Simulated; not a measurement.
A relaxed cell of Si is given with its symmetry left out. The cell was found from a structure generator's guess, not taken from experiment.

The calculation used DFT PBE, scalar-relativistic, plane waves, PAW. Cutoff 420 eV, Γ-centred mesh, Gaussian smearing, no spin polarisation.

```xyz
3
Lattice="-2.4115 2.4115 2.4115 2.4115 -2.4115 2.4115 2.4115 2.4115 -2.4115" Properties=species:S:1:pos:R:3 pbc="T T T"
Si    0.0000    2.4115    0.0000
Si    0.0000    0.0000    2.4115
Si    2.4115    0.0000    0.0000
```

Energies count from the standard state of Si at the same level.

**Question.** Find its symmetry and describe it.

**Answer.** Im-3m (No. 229). Conventional cell: a = 4.823 Å. Around Si lie 4 Si at 2.41 Å.

**Question.** How far does it lie from the standard state of Si?

**Answer.** +0.76 eV/atom. So it is a metastable form at best.

**Question.** Is it a metal?

**Answer.** Yes, bands cross the Fermi level on the 14×14×14 mesh.

**Question.** From what recipe could a structure generator have reached it?

**Answer.** One such recipe: 4-connected net of one element (Im-3m, No. 229). Other recipes can lead to the same cell.

The last run used a 14×14×14 mesh for its 3-atom cell and Gaussian smearing of 0.10 eV. A structure relaxed within its symmetry needn't be a true minimum. Another cell of Si relaxed alike, in P6_3/mmc, lies 0.76 eV/atom lower, so this cell isn't the stable form at this level.

Wall times, where recorded: PBE single point (3 atoms), 0.63 s; PBE cell relaxation (3 runs, 3 to 16 atoms), 2.8 to 73 s each. They ran on one thread of Arm Neoverse V2. Launch command: `dft run input.yaml --threads 1 --pin off --max-ram 2560MiB --backend cpu --events-out ev --progress --plain --runs-dir out`. The times give a sense of scale, and aren't a controlled comparison. The hosts were shared, so the times are rough. The program was a development build.
